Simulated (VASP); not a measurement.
# CeO (Pm-3m) in VASP: further runs, part 2 of 2

VASP 6.6.1. The steps go on from the part before.

### 4 Single point, PBEsol+U, collinear spin, ferromagnetic start

This run uses another cell than the first one: it holds 2 atoms, not 4.

Input file INCAR:

```
SYSTEM = CeO
PREC     = Accurate       ! precision mode
ENCUT    = 520            ! plane-wave cutoff, eV
EDIFF    = 1E-6           ! SCF threshold, eV
ISMEAR   = 0              ! smearing method
SIGMA    = 0.05           ! smearing width, eV
LREAL    = .False.        ! projectors in reciprocal space
LASPH    = .True.         ! aspherical terms in the spheres
NELM     = 120            ! most SCF steps
ALGO     = Normal         ! electronic algorithm
ISIF     = 2              ! what is computed and relaxed
LWAVE    = .False.        ! write WAVECAR
LCHARG   = .True.         ! write CHGCAR
ISPIN    = 2              ! spin polarisation
MAGMOM   = 1 0            ! initial moments
LORBIT   = 11             ! projections on sites
NUPDOWN  = 3              ! fixed moment
LMAXMIX  = 6              ! l up to which the mixer works
LDAU     = .True.         ! DFT+U
LDAUTYPE = 2            
LDAUL    = 3 -1           ! shell
LDAUU    = 5 0            ! U, eV
LDAUJ    = 0 0          
LDAUPRINT= 1            
GGA      = PS             ! functional
LELF     = .True.         ! ELF
LVHAR    = .True.       
NBANDS   = 20             ! bands
```

Input file KPOINTS:

```
regular mesh
0
Gamma
  7 7 7
  0 0 0
```

Input file POSCAR:

```
CeO
1.0
    2.8880971600      0.0000000000      0.0000000000
    0.0000000000      2.8880971600      0.0000000000
    0.0000000000      0.0000000000      2.8880971600
Ce O
1 1
Direct
    0.0000000000      0.0000000000      0.0000000000
    0.5000000000      0.5000000000      0.5000000000
```

Potentials or basis: VASP PAW PBE potentials, release 64 (Ce, O).

Command:

```sh
$ cat potpaw_PBE.64/Ce/POTCAR potpaw_PBE.64/O/POTCAR > POTCAR
$ mpirun -np 1 vasp_std > vasp.out
```

OUTCAR:

```text
SYSTEM = CeO
   PREC = Accurate
   ENCUT = 520
   EDIFF = 1E-6
   ISMEAR = 0
   LREAL = .False.
   LASPH = .True.
   NELM = 120
   ISIF = 2
   ISPIN = 2
   LORBIT = 11
   NUPDOWN = 3
   GGA = PS

 ion  position               nearest neighbor table
   1  0.000  0.000  0.000-   2 2.50   2 2.50   2 2.50   2 2.50   2 2.50   2 2.50   2 2.50   2 2.50

   2  0.500  0.500  0.500-   1 2.50   1 2.50   1 2.50   1 2.50   1 2.50   1 2.50   1 2.50   1 2.50

[... 1190 lines left out ...]
  external PRESSURE =     687.6218372 kB  Pullay stress =       0.0000000 kB

 VOLUME and BASIS-vectors are now :
 -----------------------------------------------------------------------------
  energy-cutoff  :      520.00
  volume of cell :       24.09
      direct lattice vectors                 reciprocal lattice vectors
     2.888097160  0.000000000  0.000000000     0.346248739  0.000000000  0.000000000
     0.000000000  2.888097160  0.000000000     0.000000000  0.346248739  0.000000000
     0.000000000  0.000000000  2.888097160     0.000000000  0.000000000  0.346248739

 POSITION                                       TOTAL-FORCE (eV/Angst)
 -----------------------------------------------------------------------------------
      0.00000      0.00000      0.00000         0.000000      0.000000      0.000000
      1.44405      1.44405      1.44405         0.000000      0.000000      0.000000
 -----------------------------------------------------------------------------------
    total drift:                                0.000000      0.000000     -0.000000

  FREE ENERGIE OF THE ION-ELECTRON SYSTEM (eV)
  ---------------------------------------------------
  free  energy   TOTEN  =        -9.9999426094 eV

  energy  without entropy=       -9.9937417039  energy(sigma->0) =       -9.99684216

 total charge

# of ion       s       p       d       f       tot
--------------------------------------------------
    1        2.064   5.632   1.363   1.453  10.513
    2        1.600   3.361   0.000   0.000   4.962
--------------------------------------------------
tot          3.664   8.993   1.363   1.453  15.474

 magnetization (x)

# of ion       s       p       d       f       tot
--------------------------------------------------
    1        0.032   0.065   0.852   1.330   2.279
    2        0.029   0.365   0.000   0.000   0.395
--------------------------------------------------
tot          0.061   0.431   0.852   1.330   2.673
```

OSZICAR:

```text
N       E                     dE             d eps       ncg     rms          rms(c)
DAV:   1     0.143151947556E+03    0.14315E+03   -0.77961E+03  1776   0.122E+03
DAV:   2     0.345668346838E+01   -0.13970E+03   -0.11818E+03  1692   0.230E+02
DAV:   3    -0.896028744899E+01   -0.12417E+02   -0.11713E+02  1840   0.804E+01
DAV:   4    -0.938704858763E+01   -0.42676E+00   -0.42241E+00  2356   0.119E+01
DAV:   5    -0.940670709995E+01   -0.19659E-01   -0.19624E-01  2376   0.186E+00    0.234E+01
DAV:   6    -0.978399256347E+01   -0.37729E+00   -0.45603E+00  2328   0.131E+01    0.128E+01
DAV:   7    -0.977481143899E+01    0.91811E-02   -0.89870E-01  2200   0.774E+00    0.955E+00
DAV:   8    -0.991412158842E+01   -0.13931E+00   -0.57545E-01  2100   0.453E+00    0.427E+00
DAV:   9    -0.997422151956E+01   -0.60100E-01   -0.11324E-01  2440   0.116E+00    0.123E+00
DAV:  10    -0.999076457312E+01   -0.16543E-01   -0.12116E-02  2304   0.497E-01    0.713E-01
DAV:  11    -0.999905387537E+01   -0.82893E-02   -0.10456E-02  2120   0.672E-01    0.390E-01
DAV:  12    -0.999947127924E+01   -0.41740E-03   -0.44845E-03  2464   0.442E-01    0.216E-01
DAV:  13    -0.999973451300E+01   -0.26323E-03   -0.42134E-04  2144   0.167E-01    0.966E-02
DAV:  14    -0.999993753650E+01   -0.20302E-03   -0.49270E-04  1880   0.183E-01    0.449E-02
DAV:  15    -0.999994248935E+01   -0.49528E-05   -0.36869E-05  2504   0.382E-02    0.993E-03
DAV:  16    -0.999994260938E+01   -0.12004E-06   -0.34708E-06  1900   0.102E-02
   1 F= -.99999426E+01 E0= -.99968422E+01  d E =-.620091E-02  mag=     3.0000
```

It took 22 s on 1 thread of Intel Xeon Platinum 8488C (Sapphire Rapids), shared host; peak memory 0.17 GiB.

Results:

- Free energy: -9.9999 eV
- Pressure: 68.8 GPa
- Net moment: 3.00 μB per cell
- Site moments: Ce +2.28; O +0.40 μB
- Valence electrons inside the program's atomic spheres: Ce 10.51; O 4.96

Eigenvalues of the final occupation matrices:
| site | spin | trace | eigenvalues |
| --- | --- | --- | --- |
| site 1 f | 1 | 1.40 | 0.01 0.01 0.01 0.03 0.45 0.45 0.45 |
| site 1 f | 2 | 0.07 | 0.01 0.01 0.01 0.01 0.01 0.01 0.02 |

Caveat: the magnetic or orbital state may not be the lowest; the moment is held away from its start; the pressure on the cell as given is tens of GPa; the PAW data sets were made with another functional, which shifts forces and pressure a little; spin-orbit coupling is left out, which moves the levels of the heavy elements; the total moment is fixed, so each spin has its own Fermi level.

### 5 Summary

```tsv
spin	fixed moment (μB)	k mesh	supercell matrix	gap on the mesh (eV)	pressure (GPa)	moment (μB)
collinear, antiferromagnetic start	-	7 × 7 × 4	[1, 0, 0, 0, 1, 0, 0, 0, 2]	none	47.8	0.00
collinear, random start	-	7 × 7 × 7	-	none	45.3	0.94
collinear, ferromagnetic start	3	7 × 7 × 7	-	-	68.8	3.00
```

Alike in all rows: task single point; level PBEsol+U; potentials or basis VASP PAW PBE potentials, release 64 (Ce, O); Ce f U = 5 eV; cell as given; cutoff (eV) 520; smearing gaussian 0.05 eV.

Caveats: the magnetic or orbital state may not be the lowest; the pressure on the cell as given is tens of GPa; the PAW data sets were made with another functional, which shifts forces and pressure a little; spin-orbit coupling is left out, which moves the levels of the heavy elements; the moment is held away from its start (some runs); the total moment is fixed, so each spin has its own Fermi level (some runs).

Absolute energies hang on the potentials; compare differences alone.
